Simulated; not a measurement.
## Structures of ZrRe2: which is lowest?

Plane-wave DFT with scalar-relativistic PAW potentials, cutoff 420 eV, Γ-centred meshes chosen by cell and gap, Gaussian smearing with energies taken to zero width. Every cell was relaxed (cell and atoms) in a run of its own, within the symmetry of its start. Functional: PBE.

Relaxed structures (starts from databases or built by putting these elements on another compound's sites):
A. P6/mmm, 3 atoms in the computed cell, a = 4.516 Å, c = 2.980 Å; sites (symmetry × multiplicity) Zr 6/mmm × 1, Re -6m2 × 2; start: built
B. P6_422, 9 atoms in the computed cell, a = 5.046 Å, c = 7.052 Å; sites (symmetry × multiplicity) Zr 222 × 3, Re ..2 × 6; start: built
C. P4/nmm, 6 atoms in the computed cell, a = 4.200 Å, c = 6.568 Å; sites (symmetry × multiplicity) Zr 4mm × 2, Re -4m2 × 2 + 4mm × 2; start: built
D. I4/mmm, 3 atoms in the computed cell, a = 3.218 Å, c = 9.856 Å; sites (symmetry × multiplicity) Zr 4/mmm × 2, Re 4mm × 4; start: built

Q: Rank them by energy. Could pressure change the order?

A:
```csv
structure,group,E − E(lowest) (meV/atom),V (Å³/atom),gap on mesh (eV)
D,I4/mmm,0.0,17.01,0.00
C,P4/nmm,201,19.31,0.00
A,P6/mmm,320,17.54,0.00
B,P6_422,359,17.28,0.00
```

D is lowest, 201 meV/atom under C. The lowest is also the densest of these, so pressure wouldn't bring one of the others in at first order. Other structures may lie lower than all of these, and vibrations aren't counted.

Spin-orbit coupling is left out, which matters for the bands of heavy elements.

Time and hardware: 4 timed runs behind this (PBE cell relaxation; inputs of 3 to 9 atoms) took 35 s to 6.5 min of wall time each, on one thread of various Arm Neoverse and Intel Xeon processors. Launch command: `dft run input.yaml --threads 1 --pin off --max-ram 2560MiB --backend cpu --events-out ev --progress --plain --runs-dir out`. The hosts were shared with other jobs. The program was a development build.
